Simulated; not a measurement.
## Kick test of a cell of Li₃AlH₆

The cell was found from a structure generator's guess, not taken from experiment.

Level of theory: DFT PBE, scalar-relativistic, plane waves, PAW. Plane waves to 420 eV, a k mesh through Γ of 6×6×6 on the computed 10-atom cell and Gaussian smearing (0.02 eV); no spin polarisation.

The cell below (10 atoms, space group Fm-3m (No. 225)) is relaxed within its symmetry.

```
CELL_PARAMETERS angstrom
0.00000 3.52010 3.52010
3.52010 0.00000 3.52010
3.52010 3.52010 0.00000
ATOMIC_POSITIONS crystal
Li 0.75000 0.75000 0.75000
Li 0.25000 0.25000 0.25000
Li 0.50000 0.50000 0.50000
Al 0.00000 0.00000 0.00000
H 0.75569 0.24431 0.24431
H 0.24431 0.24431 0.75569
H 0.24431 0.75569 0.75569
H 0.24431 0.75569 0.24431
H 0.75569 0.24431 0.75569
H 0.75569 0.75569 0.24431
```

For the test it was strained at random (σ = 1.5 % a component), the atoms were moved at random (σ = 0.05 Å), and all was relaxed again on a coarse 4×4×4 mesh (in the run’s order of axes) with 0.10 eV smearing, with no symmetry imposed.

Question: Does it come back?

Answer: It doesn't return. The energy falls by 88 meV/atom on that mesh, the volume changes by -2.7 %, and the end has space group R3 (No. 146) at a loose tolerance. Relaxed again on a 6×6×6 mesh with 0.02 eV smearing, the new structure lies 87 meV/atom below the first (mesh in the axes of the run's cell; the cell below is made exact in the group named). Space group R3 (No. 146), trigonal, a = 4.778 Å, c = 12.879 Å. Li on its first site is surrounded by 3 H at 1.89 Å and 3 H at 2.01 Å; Li on its second site is surrounded by 6 H at 1.94–2.04 Å and 1 Al at 2.64 Å; around Al lie 6 H at 1.74–1.77 Å and 4 Li at 2.64–2.79 Å; around H on its first site lie 1 Al at 1.77 Å, 2 Li at 1.88–1.89 Å and 1 Li at 2.04 Å; 2 more sites not described.

```cif
data_structure
_symmetry_space_group_name_H-M 'R3:H'
_symmetry_Int_Tables_number 146
_cell_length_a 4.7784
_cell_length_b 4.7784
_cell_length_c 12.8794
_cell_angle_alpha 90.000
_cell_angle_beta 90.000
_cell_angle_gamma 120.000
_cell_volume 254.68
loop_
_atom_site_label
_atom_site_type_symbol
_atom_site_symmetry_multiplicity
_atom_site_Wyckoff_symbol
_atom_site_fract_x
_atom_site_fract_y
_atom_site_fract_z
_atom_site_occupancy
Li1 Li 3 a 0.66667 0.33333 0.03720 1
Li2 Li 3 a 0.00000 0.00000 0.21195 1
Li3 Li 3 a 0.33333 0.66667 0.15851 1
Al1 Al 3 a 0.00000 0.00000 0.00729 1
H1 H 9 b 0.00880 0.71778 0.09419 1
H2 H 9 b 0.62821 0.62245 0.26931 1
```

Wall-clock times with 10 atoms in the input, where recorded: PBE single point, 0.44 s; PBE cell relaxation (3 runs), 1.2 to 18 s each. They ran on 4 threads of Arm Neoverse V1. Launch command: `dft run input.yaml --threads 4 --pin off --max-ram 8192MiB --backend cpu --events-out ev --progress --plain --runs-dir out`. This isn't a like-for-like benchmark. The hosts were shared, and the program was a development build.
